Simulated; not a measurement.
# Relaxing cobalt (A15)

Theory: DFT, PBEsol, plane waves (420 eV) with PAW, scalar-relativistic. (PAW data from PBE, frozen cores regenerated.)

k-point mesh 6×6×6, Fermi-Dirac smearing 0.05 eV, starting moments 1.70 ×8 μB. Cell and atoms relax.

Starting structure:

```yaml
crystal:
  lattice:
    - [4.457857647, 0.0, 0.0]
    - [0.0, 4.457857647, 0.0]
    - [0.0, 0.0, 4.457857647]
  atoms:
    - { symbol: Co, position: [0.0, 0.0, 0.0], spin: 1.7 }
    - { symbol: Co, position: [0.5, 0.5, 0.5], spin: 1.7 }
    - { symbol: Co, position: [0.25, 0.0, 0.5], spin: 1.7 }
    - { symbol: Co, position: [0.75, 0.0, 0.5], spin: 1.7 }
    - { symbol: Co, position: [0.5, 0.25, 0.0], spin: 1.7 }
    - { symbol: Co, position: [0.5, 0.75, 0.0], spin: 1.7 }
    - { symbol: Co, position: [0.0, 0.5, 0.25], spin: 1.7 }
    - { symbol: Co, position: [0.0, 0.5, 0.75], spin: 1.7 }
hamiltonian:
  xc: pbesol
  pseudopotentials:
    kind: paw
    paw:
      Co: "pseudopotentials/Co.paw"
basis:
  ecutwfc: 420
  fft_grid_basis: typed
kpoints:
  mp_grid: { grid: [6, 6, 6], shift: [0, 0, 0] }
magnetization:
  spin_polarized: true
scf:
  occupations: { method: fermi_dirac, width: 0.05 }
relax:
  max_steps: 60
  f_tol: 0.01
  cell: {}
output:
  write_density: true
  write_potential: true
  elf: true
  volumetric_format: npy
```

Q: The pressure at the start is -8.5 GPa. By how much does the volume change?

A: From 11.07 to 10.63 Å³ per atom, -4.0 %. The final cell has a = 4.398 Å.

Q: How much energy does the relaxation gain?

A: 12.2 meV per atom.

Path of the relaxation (the plane waves are chosen anew near the end, which can shift the energy a little):

| step | E − E(final) (meV/atom) | V (Å³/atom) | P (GPa) | max force (eV/Å) |
| --- | --- | --- | --- | --- |
| 0 | 12.18 | 11.074 | -8.48 | 0.000 |
| 1 | 1.91 | 10.815 | -3.73 | 0.000 |
| 2 | -0.49 | 10.620 | 0.27 | 0.000 |
| 3 | -0.48 | 10.633 | -0.01 | 0.000 |
| 4 | -0.01 | 10.633 | -0.07 | 0.000 |
| 5 | -0.01 | 10.630 | 0.00 | 0.000 |
| 6 | 0.00 | 10.630 | 0.00 | 0.000 |

Q: Which magnetic state does it end in?

A: ferromagnetic, net 1.66 μB per atom; moments 1.73 ×6, 1.67 ×2 μB.

Time and hardware: the PBEsol relaxation behind this (8 atoms in its input) took 50 s of wall time on 4 threads of Arm Neoverse V2, with a peak memory of 0.63 GiB. The command was `dft run input.yaml --threads 4 --pin off --max-ram 8192MiB --backend cpu --events-out ev --progress --plain --runs-dir out`. The host was shared, and the program was a development build.
